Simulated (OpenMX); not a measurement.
# CuO (F-43m) in OpenMX: notebook, part 2 of 2

OpenMX 3.8.5. The steps go on from the part before.

### Step 5. Single point, PBE+D4

Input file run.py:

```python
from ase import Atoms
from ase.calculators.openmx import OpenMX
from ase.calculators.mixing import SumCalculator
from dftd4.ase import DFTD4

atoms = Atoms(['Cu', 'O'],
              cell=[[0.0, 2.32725273, 2.32725273], [2.32725273, 0.0, 2.32725273], [2.32725273, 2.32725273, 0.0]],
              scaled_positions=[[0.0, 0.0, 0.0], [0.25, 0.25, 0.25]],
              pbc=True)

def calculator():
    omx = OpenMX(
        label='CuO',
        command='openmx',
        nohup=True,
        xc='GGA-PBE',
        kpts=(7, 7, 7),
        system_currentdirectory='./',
        data_path='./DFT_DATA13',
        level_of_fileout=0,
        definition_of_atomic_species=[['Cu', 'Cu6.0H-s3p2d2', 'Cu_PBE13H'], ['O', 'O6.0-s2p2d1', 'O_PBE13']],
        atoms_speciesandcoordinates_unit='Ang',
        atoms_speciesandcoordinates=[['1', 'Cu', '0', '0', '0', 9.5, 9.5], ['2', 'O', '0', '0', '0', 3.0, 3.0]],
        scf_spinpolarization='off',
        scf_electronictemperature=580.226,
        scf_energycutoff=500.0,
        scf_maxiter=100,
        scf_eigenvaluesolver='band',
        scf_mixing_type='rmm-diisk',
        scf_init_mixing_weight=0.05,
        scf_min_mixing_weight=0.001,
        scf_max_mixing_weight=0.3,
        scf_mixing_history=25,
        scf_mixing_startpulay=8,
        scf_criterion=1e-08,
    )
    return SumCalculator([omx, DFTD4(method='pbe')])

atoms.calc = calculator()
print('stress_eV_A3', atoms.get_stress().round(8).tolist())
print('forces_eV_A', atoms.get_forces().round(6).tolist())
print('energy_eV', round(atoms.get_potential_energy(), 6))
print('dispersion_eV', round(atoms.calc.mixer.calcs[1].get_potential_energy(atoms), 6))
```

Potentials or basis: OpenMX 2013 PBE set, Cu6.0H-s3p2d2, O6.0-s2p2d1, grid cutoff 500 Ry.

The run is started by

```console
$ python run.py > run.log
```

What it wrote:

```text
Required cutoff energy (Ryd) for 3D-grids = 500.0000
      Used cutoff energy (Ryd) for 3D-grids = 495.9995, 495.9995, 495.9995
  Num. of grids of a-, b-, and c-axes = 36, 36, 36

  Num.Grid1.    36
  Num.Grid2.    36
  Num.Grid3.    36

  Cell_Volume =    170.120694994390 (Bohr^3)
  GridVol     =      0.003646276899 (Bohr^3)
  Cell vectors (bohr) of the grid cell (gtv)
    gtv_a =  0.000000000000,  0.122163054608,  0.122163054608
    gtv_b =  0.122163054608,  0.000000000000,  0.122163054608
    gtv_c =  0.122163054608,  0.122163054608,  0.000000000000
    |gtv_a| =  0.172764648647
    |gtv_b| =  0.172764648647
    |gtv_c| =  0.172764648647

***********************************************************

***********************************************************
                  SCF history at MD= 1
***********************************************************

   SCF=   1  NormRD=  1.000000000000  Uele= -32.913662252064
   SCF=   2  NormRD=  1.607088212825  Uele= -32.877587628720
   SCF=   3  NormRD=  1.538214181730  Uele= -32.865238125295
   SCF=   4  NormRD=  0.880195171199  Uele= -32.716155318950
[... 183 lines left out ...]
   sum over m      4.652182427  4.652182427   9.304364855   0.000000000
  d3z^2-r^2   1    0.012892794  0.012892794   0.025785588   0.000000000
  dx^2-y^2    1    0.012892801  0.012892801   0.025785603   0.000000000
  dxy         1    0.022301722  0.022301722   0.044603445   0.000000000
  dxz         1    0.022301734  0.022301734   0.044603468   0.000000000
  dyz         1    0.022301701  0.022301701   0.044603402   0.000000000
   sum over m      0.092690753  0.092690753   0.185381506   0.000000000
   sum over m+mul  4.744873180  4.744873180   9.489746361   0.000000000

    2    O          Up spin      Down spin     Sum           Diff
            multiple
  s           0    0.913033467  0.913033467   1.826066933   0.000000000
   sum over m      0.913033467  0.913033467   1.826066933   0.000000000
  s           1   -0.003445945 -0.003445945  -0.006891890   0.000000000
   sum over m     -0.003445945 -0.003445945  -0.006891890   0.000000000
   sum over m+mul  0.909587522  0.909587522   1.819175043   0.000000000
  px          0    0.767428498  0.767428498   1.534856996   0.000000000
  py          0    0.767428569  0.767428569   1.534857138   0.000000000
  pz          0    0.767428552  0.767428552   1.534857105   0.000000000
   sum over m      2.302285619  2.302285619   4.604571238   0.000000000
  px          1   -0.004142885 -0.004142885  -0.008285770   0.000000000
  py          1   -0.004142863 -0.004142863  -0.008285726   0.000000000
  pz          1   -0.004142863 -0.004142863  -0.008285726   0.000000000
   sum over m     -0.012428611 -0.012428611  -0.024857222   0.000000000
   sum over m+mul  2.289857008  2.289857008   4.579714016   0.000000000
  d3z^2-r^2   0    0.000950968  0.000950968   0.001901936   0.000000000
  dx^2-y^2    0    0.000950967  0.000950967   0.001901935   0.000000000
  dxy         0    0.001409486  0.001409486   0.002818972   0.000000000
  dxz         0    0.001409486  0.001409486   0.002818972   0.000000000
  dyz         0    0.001409484  0.001409484   0.002818969   0.000000000
   sum over m      0.006130392  0.006130392   0.012260784   0.000000000
   sum over m+mul  0.006130392  0.006130392   0.012260784   0.000000000

***********************************************************
       xyz-coordinates (Ang) and forces (Hartree/Bohr)
***********************************************************

<coordinates.forces
  2
    1    Cu     0.00000   0.00000   0.00000  -0.000226515734 -0.000226421192 -0.000226442581
    2     O     1.16363   1.16363   1.16363   0.000231254779  0.000231160285  0.000231181641
coordinates.forces>

***********************************************************
       Fractional coordinates of the final structure
***********************************************************

     1     Cu     0.00000000000000   0.00000000000000   0.00000000000000
     2      O     0.25000000000000   0.25000000000000   0.25000000000000
```

CuO.dat:

```text
System.CurrentDirectory        ./
System.Name        CuO
DATA.PATH        ./DFT_DATA13
level.of.fileout        0
Species.Number        2
<Definition.of.Atomic.Species
    Cu  Cu6.0H-s3p2d2  Cu_PBE13H
    O  O6.0-s2p2d1  O_PBE13
Definition.of.Atomic.Species>

Atoms.Number        2
Atoms.SpeciesAndCoordinates.Unit        Ang
<Atoms.SpeciesAndCoordinates
    1  Cu  0.0  0.0  0.0  9.5  9.5
    2  O  1.163626365  1.163626365  1.163626365  3.0  3.0
Atoms.SpeciesAndCoordinates>

Atoms.UnitVectors.Unit        Ang
<Atoms.UnitVectors
    0.0  2.32725273  2.32725273
    2.32725273  0.0  2.32725273
    2.32725273  2.32725273  0.0
Atoms.UnitVectors>

scf.Kgrid        7 7 7
scf.maxIter        100
scf.Mixing.History        25
scf.Mixing.StartPulay        8
scf.ElectronicTemperature        580.226
scf.energycutoff        500
scf.Init.Mixing.Weight        0.05
scf.Min.Mixing.Weight        0.001
scf.Max.Mixing.Weight        0.3
scf.criterion        1e-08
scf.XcType        GGA-PBE
scf.EigenvalueSolver        band
scf.Mixing.Type        rmm-diisk
scf.stress.tensor        On
```

run.log:

```text
stress_eV_A3 [0.06360287, 0.06360471, 0.06360471, -0.00353131, -0.00353131, -0.00353131]
forces_eV_A [[-0.011648, -0.011643, -0.011644], [0.011891, 0.011887, 0.011888]]
energy_eV -5822.553604
dispersion_eV -0.524538
```

What came out:

```
Free energy                : -5822.5752 eV
Pressure                   : -10.2 GPa
Band gap on the k mesh     : none (metal or under the smearing width)
Mulliken charges           : Cu +0.41; O -0.41 e
Dispersion energy per atom : -0.262 eV
```

Caveat: Mulliken charges move with the basis; the basis of atomic orbitals isn't converged, which shifts pressures, moduli and gaps; an odd number of electrons without spin polarisation forces a metal; a magnetic or distorted state may lie lower; the run has no spin polarisation; semilocal functionals often make such compounds metallic where correlation or magnetic order opens a gap, which also shifts bond lengths; pairwise dispersion overbinds metals, which lowers pressure and volume. With open d or f shells a metallic result of PBE can be an artefact of self-interaction; +U or a hybrid may open a gap.

### Step 6. Summary

| level | gap on the mesh (eV) | pressure (GPa) |
| --- | --- | --- |
| PBE | none | -7.1 |
| PBE+D3 | none | -8.5 |
| PBE+D3(BJ) | none | -10.1 |
| PBE+D4 | none | -10.2 |

Alike in all rows: task single point; potentials or basis OpenMX 2013 PBE set, Cu6.0H-s3p2d2, O6.0-s2p2d1, grid cutoff 500 Ry; no spin polarisation; cell as given; k mesh 7 × 7 × 7; smearing fermi-dirac 0.05 eV.

Caveats: the basis of atomic orbitals isn't converged, which shifts pressures, moduli and gaps; an odd number of electrons without spin polarisation forces a metal; a magnetic or distorted state may lie lower; the run has no spin polarisation; semilocal functionals often make such compounds metallic where correlation or magnetic order opens a gap, which also shifts bond lengths; pairwise dispersion overbinds metals, which lowers pressure and volume (some runs).

Absolute energies hang on the potentials; compare differences alone.
